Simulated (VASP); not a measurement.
Input of a VASP 6.6.1 run:

POSCAR

```
LuSb
1.0
    0.0000000000      3.5629553524      3.0631155572
    3.5629553524      0.0000000000      3.0631155572
    3.5629553524      3.5629553524      0.0000000000
Lu Sb
1 1
Direct
    0.0000000000      0.0000000000      0.0000000000
    0.2500000000      0.2500000000      0.2500000000
```

INCAR.step1

```
PREC     = Accurate       # precision mode
ENCUT    = 520            # plane-wave cutoff, eV
ISMEAR   = 0              # smearing method
SIGMA    = 0.01           # smearing width, eV
LREAL    = False          # projectors in reciprocal space
LASPH    = True           # aspherical terms in the spheres
NELM     = 100            # most SCF steps
NBANDS   = 22             # bands
GGA      = PE             # functional
ALGO     = Normal         # electronic algorithm
EDIFF    = 1E-4           # SCF threshold, eV
LWAVE    = True           # write WAVECAR
LCHARG   = False          # write CHGCAR
```

INCAR.step2

```
PREC     = Accurate       # precision mode
ENCUT    = 520            # plane-wave cutoff, eV
EDIFF    = 1E-6           # SCF threshold, eV
ISMEAR   = 0              # smearing method
SIGMA    = 0.01           # smearing width, eV
LREAL    = False          # projectors in reciprocal space
LASPH    = True           # aspherical terms in the spheres
NELM     = 100            # most SCF steps
ALGO     = Normal         # electronic algorithm
ISIF     = 2              # what is computed and relaxed
LWAVE    = False          # write WAVECAR
LCHARG   = False          # write CHGCAR
METAGGA  = R2SCAN         # meta-GGA
LMIXTAU  = True         
NBANDS   = 22             # bands
ISTART   = 1
```

KPOINTS

```
regular mesh
0
Gamma
  6 6 6
```

Potentials or basis: VASP PAW PBE potentials, release 64 (Lu, Sb).

Launch:

```bash
$ cat potpaw_PBE.64/Lu/POTCAR potpaw_PBE.64/Sb/POTCAR > POTCAR
$ cp INCAR.step1 INCAR
$ mpirun -np 1 vasp_std > vasp.out
$ cp INCAR.step2 INCAR
$ mpirun -np 1 vasp_std > vasp.out
```

Task: Predict the pressure.

Result: 0.1 GPa.

Task: Estimate the band gap on the k mesh.

Result: 1.48 eV, direct.

Stress tensor (GPa, compression positive):
```
0.02 0.00 0.00
0.00 0.02 0.00
0.00 0.00 0.20
```

Caveat: the PAW data sets were made with another functional, which shifts forces and pressure a little; spin-orbit coupling is left out, which moves the levels of the heavy elements. A k mesh can miss the band edges.

Time and hardware: the r2SCAN single point behind this (2 atoms in its input) needed 78 s (wall time) on one MPI rank of Intel Xeon 6975P-C (Granite Rapids). The host was shared with other jobs.
